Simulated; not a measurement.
The elements of this relaxed trial crystal are hidden behind letters.

```
lattice vectors (Å)
   3.8450    0.0000    0.0000
  -1.9225    3.3299    0.0000
   0.0000    0.0000   14.6915
fractional positions
X 0.0000 0.0000 0.0000
Z 0.6667 0.3333 0.3919
Z 0.3333 0.6667 0.6081
Z 0.6667 0.3333 0.2084
Z 0.3333 0.6667 0.7916
Q 0.0000 0.0000 0.5000
Q 0.3333 0.6667 0.0992
Q 0.6667 0.3333 0.9008
```

Theory: DFT PBE, scalar-relativistic, plane waves, PAW. Settings of the last relaxation (8-atom cell): 420 eV, 12×12×2 k points, Gaussian smearing of 0.02 eV, no spin polarisation.

- Space group: P-3m1 (No. 164)
- Conventional cell: a = 3.845 Å, c = 14.691 Å
- Volume per atom: 23.51 Å³
- Density: 5.03 g/cm³
- Energy over the elements: −0.586 eV/atom
- Gap on the 12×12×2 mesh of the 8-atom cell: 0.89 eV

Energies are uncorrected and count from the elements' standard states at the same level.

Q: X is an s-block element of period 3, Z is a d-block element of period 5 and Q is a p-block element of period 3. Which elements are they?

A: X = Mg, Z = Cd, Q = S, so the formula is MgCd4S3. Density times volume gives a mean mass of 5.03 × 23.51/1.6605 = 71.2 u per atom, and this set has 71.3 u. Mg has 6 S at 2.66 Å; Cd on its first site is surrounded by 1 Cd at 2.70 Å and 3 S at 2.73 Å; S on a site of symmetry -3m has 6 Cd at 2.73 Å; 2 more sites not described. Other sets within the hints have nearly the same mass, so mass alone doesn't settle it; this one was computed.

Kohn–Sham gaps at this level usually fall short of measured ones. A later test with randomly moved atoms came back to the same energy, though modes that don't fit the test's cell weren't probed.

Run times: of two of the runs behind this (PBE cell relaxation; inputs of 8 atoms), the shorter took 74 s of wall time and the longer 93 s, on one thread of Intel Xeon Platinum 8259CL (Skylake/Cascade Lake). Launch command: `dft run input.yaml --threads 1 --pin off --max-ram 2560MiB --backend cpu --events-out ev --progress --plain --runs-dir out`. The hosts were shared with other jobs. The program was a development build.
